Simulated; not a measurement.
Level of theory: DFT PBE, scalar-relativistic, plane waves, PAW. Cutoff 420 eV, Γ-centred meshes of about 0.25 Å⁻¹ or finer for metals and 0.3 Å⁻¹ for insulators (2π included), Gaussian smearing. No spin polarisation.

These are static total energies at zero pressure.

Two relaxed structures of GaAg2SbS:

A.

```xyz
5
Lattice="3.7286 0.0000 0.0000 0.0000 3.7286 0.0000 0.0000 0.0000 7.9946" Properties=species:S:1:pos:R:3 pbc="T T T"
Ga    1.8643    1.8643    0.0000
Ag    0.0000    0.0000    5.4345
Ag    0.0000    0.0000    2.5601
Sb    1.8643    1.8643    3.9973
S     0.0000    0.0000    0.0000
```

B.

```xyz
5
Lattice="4.0987 0.0000 0.0000 0.0000 4.0987 0.0000 0.0000 0.0000 6.9380" Properties=species:S:1:pos:R:3 pbc="T T T"
Ga    2.0493    2.0493    4.4234
Ag    0.0000    2.0493    0.5368
Ag    2.0493    0.0000    0.5368
Sb    0.0000    0.0000    5.2894
S     2.0493    2.0493    2.0868
```

**Question.** Which would you expect to be lower, and how large is the difference?

**Answer.** B is lower, by 46 meV/atom. A has space group P4/mmm (No. 123), 22.2 Å³/atom and no gap on its mesh; B has space group P4mm (No. 99), 23.3 Å³/atom and no gap. Counting S or Sb atoms around Ag and Ga (for each partner element, those within 1.25 times its shortest distance or 1.15 times the sum of covalent radii, where it is the nearest in units of that sum or under 1.3), A has Ga 4, Ag 5 and B has Ga 5, Ag 4. The lower one is the more open, so pressure narrows the difference. In A, around Ga lie 4 S at 2.64 Å; Ag has 1 S at 2.56 Å, 1 Ag at 2.87 Å and 4 Sb at 3.00 Å; Sb has 8 Ag at 3.00 Å; S has 2 Ag at 2.56 Å and 4 Ga at 2.64 Å. In B, Ga has 1 S at 2.34 Å and 4 Sb at 3.02 Å; around Ag lie 2 S at 2.57 Å, 4 Ag at 2.90 Å and 2 Sb at 3.00 Å; Sb is surrounded by 4 Ag at 3.00 Å and 4 Ga at 3.02 Å; S has 1 Ga at 2.34 Å and 4 Ag at 2.57 Å. Both come from trial cells of a structure search, whose lowest cell (Cm, 22.2 Å³/atom) lies 29 meV/atom below the lower of the two.

These runs have no spin–orbit coupling, which can matter for Sb. Trial moments fell under 0.15 μB along the way in P4/mmm and P4mm; another start might hold them. Cells relaxed within their symmetry can be saddle points. Some types were kept out of the candidates beforehand, so the set may lack a known form.

Wall-clock times with 5 atoms in the input, where recorded: PBE single point (4 runs), 18 to 26 s each; PBE cell relaxation (3 runs), 77 s to 5.5 min each. They ran on one thread of Intel Xeon Platinum 8375C (Ice Lake). Launch command: `dft run input.yaml --threads 1 --pin off --max-ram 2560MiB --backend cpu --events-out ev --progress --plain --runs-dir out`. This isn't a like-for-like benchmark. The hosts were shared with other jobs. The program was a development build.
